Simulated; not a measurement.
## Run, AsIr

The input, for the program (plane waves, PAW):

```yaml
crystal:
  lattice:
    - [0.0, 2.90418115, 2.90418115]
    - [2.90418115, 0.0, 2.90418115]
    - [2.90418115, 2.90418115, 0.0]
  atoms:
    - { symbol: Ir, position: [0.0, 0.0, 0.0], spin: 4.0 }
    - { symbol: As, position: [0.25, 0.25, 0.25] }
kpoints:
  mp_grid: { grid: [7, 7, 7], shift: [0, 0, 0] }
  band_path:
    path:
      - [0.0, 0.0, 0.0]
      - [-0.5, -0.5, 0.0]
      - [-0.375, -0.375, 0.25]
      - [-0.375, 0.0, 0.375]
      - [0.0, 0.0, 0.0]
      - [0.0, 0.0, 0.5]
      - [-0.5, -0.25, 0.25]
      - [-0.5, -0.5, 0.0]
    npoints: 8
magnetization:
  spin_polarized: true
scf:
  occupations: { method: fermi_dirac, width: 0.0537 }
  lower_state_search: "off"
  max_iter: 200
hamiltonian:
  pseudopotentials: { kind: paw }
  xc: pbe
  hubbard:
    projectors: all-electron-ortho-atomic
    sites: [{ species: Ir, l: d, u_eff: 2.77 }]
basis:
  ecutwfc: 420
  fft_grid_basis: typed
output:
  forces: true
  stress: true
  eigenvalues: true
  bader: true
  populations: true
  elf: true
  write_potential: true
  volumetric_format: npy
  dos:
    e_range: [-12, 8]
    de: 0.05
    projected: { site_lists: { As: [As], Ir: [Ir] } }
checkpoint:
  read: saved_state
```

The saved state is an earlier solution for the same cell, perhaps on another mesh. The state carries no moments; the state need not be the lowest.

Output (shortened):

```
Ir: projections on atomic orbitals take those of the free atom [Kr 4d10 4f14] 5s2 5p6 5d7 6s2, of charge +0.00 (hamiltonian.pseudopotentials.projection_atoms); the dataset's partial waves leave at most 8.4e-5 of an orbital's norm unspanned inside its sphere
As: projections on atomic orbitals take those of the free atom [Ar] 3d10 4s2 4p3, of charge +0.00 (hamiltonian.pseudopotentials.projection_atoms); the dataset's partial waves leave at most 1.7e-6 of an orbital's norm unspanned inside its sphere
Pseudopotentials: kind: paw
Pseudopotential: Ir, paw, valence charge 17, recommended cutoff 420 eV (normal), Ir.paw
Pseudopotential: As, paw, valence charge 15, recommended cutoff 420 eV (normal), As.paw
Functional definition: PBE
  exchange = pbe_x(kappa = kappa, mu = beta*pi^2/3)
  correlation = pbe_c(beta = beta)
Crystal: 2 atoms, lattice volume = 48.989 Å³
Basis set: ecut = 420 eV, 941 PW (Γ), exchange–correlation on 60×60×60 points (8 copies of the dense FFT grid, shifted against one another)
Bands: 22, of which v1, the nominal top of the filled ones, is band 16 counted from 1 (15 counted from 0)
Symmetry: 24 space group operations
Space group: F-43m (ITA 216), of the structure as read, at distance tolerance 3.7e-5 Å
Magnetic group: BNS 216.74 (UNI 1576), of the structure as read, at distance tolerance 3.7e-5 Å
k-points: 20 of 343 (time reversal used)
Initial density: read from a saved state, or passed on in memory by an earlier SCF of this step, an earlier step, the calling program or the single point that the run made first
Starting moments: Σ|m| = 4 μB on 1 of 2 sites; this step starts from the density that it was given
Functional: x = pbe(κ = 0.804, μ = 0.2195), c = pbe(β = 0.0667)
SCF iter   1: F=—  Δρ=2.14e-3  dr2=8.98e-4  dr2_m=5.21e-4  M=0.001 μB ∫|m|=0.004 μB
SCF iter   2: F=—  Δρ=1.49e-3  dr2=2.78e-4  dr2_m=2.58e-4  M=0.001 μB ∫|m|=0.003 μB
SCF iter   3: F=—  Δρ=1.05e-3  dr2=1.24e-4  dr2_m=1.28e-4  M=0.001 μB ∫|m|=0.002 μB
SCF iter   4: F=—  Δρ=3.99e-4  dr2=6.10e-6  dr2_m=6.31e-5  M=0.000 μB ∫|m|=0.002 μB
SCF iter   5: F=—  Δρ=2.75e-4  dr2=3.65e-6  dr2_m=3.13e-5  M=0.000 μB ∫|m|=0.001 μB
SCF iter   6: F=—  Δρ=1.86e-4  dr2=6.47e-8  dr2_m=1.55e-5  M=0.000 μB ∫|m|=0.001 μB
SCF iter   7: F=—  Δρ=1.31e-4  dr2=6.02e-9  dr2_m=7.72e-6  M=0.000 μB ∫|m|=0.001 μB
SCF iter   8: F=—  Δρ=9.27e-5  dr2=1.62e-9  dr2_m=3.85e-6  M=0.000 μB ∫|m|=0.001 μB
SCF iter   9: F=—  Δρ=6.55e-5  dr2=1.30e-9  dr2_m=1.92e-6  M=0.000 μB ∫|m|=0.001 μB
SCF iter  10: F=-16788.9690 eV  Δρ=4.89e-6  dr2=2.01e-9  dr2_m=9.44e-9  M=0.000 μB ∫|m|=0.000 μB
SCF iter  11: F=-16788.9690 eV  Δρ=5.32e-6  dr2=2.09e-8  dr2_m=4.17e-9  M=0.000 μB ∫|m|=0.000 μB
SCF iter  12: F=-16788.9690 eV  Δρ=5.27e-6  dr2=3.52e-8  dr2_m=2.23e-9  M=0.000 μB ∫|m|=0.000 μB
SCF iter  13: F=-16788.9690 eV  Δρ=1.09e-6  dr2=3.27e-10  dr2_m=3.84e-10  M=0.000 μB ∫|m|=0.000 μB
SCF iter  14: F=-16788.9690 eV  Δρ=4.96e-7  dr2=2.61e-11  dr2_m=7.48e-11  M=0.000 μB ∫|m|=0.000 μB
SCF iter  15: F=-16788.9690 eV  Δρ=5.46e-8  dr2=9.20e-13  dr2_m=1.04e-12  M=0.000 μB ∫|m|=0.000 μB
Magnetization: 0.0000 μB (16.0000 up, 16.0000 down)
Absolute magnetization: 0.0000 μB (∫|ρ↑−ρ↓|, with the PAW one-centre terms)
Spin contamination: 0.0000 ħ² per cell (⟨S²⟩ above its minimum at these occupations)
Per-site moments (μB) at R_I (Å): [(6.726e-7, 1.0375), (-4.206e-7, 1.0375)]
Free energy (F): -16788.9690 eV
Harris-Foulkes:  -16788.9690 eV  (|F-HF|=2.18e-11)
Internal energy: -16788.9580 eV  (E = F + TS)
E sigma→0 (E₀):  -16788.9635 eV
Entropy (-TS):   -0.0109 eV (-5.472 meV/atom)
Fermi energy:    10.1641 eV
--- Stress (GPa, compression-positive) ---
      -14.5582       0.0000       0.0000
        0.0000     -14.5582       0.0000
        0.0000       0.0000     -14.5582
  P = ⅓ Tr σ = -14.5582 GPa (-145.582 kbar)
--- Löwdin populations: 2 sites ---
  site symbol       q [e]    m [muB]
     0     Ir     16.8437     0.0000
     1     As     14.9707     0.0000
  spilling = 0.0058 (of n_electrons = 32.0000)
--- Bader charges: 2 sites ---
  site symbol  charge [e]  shift [e]    m [muB]
     0     Ir     -0.3363     0.0034     0.0000
     1     As      0.3363     0.0034     0.0000
```

Total energies depend on the potentials used, so only differences within one code and one set of settings carry meaning.

Origin: a known structure type with other elements, at an estimated volume, so it need not be a known compound.

Time and hardware: the run behind this (2 atoms in its input) took 35 s of wall time on one thread (processor not recorded). The program was a development build.
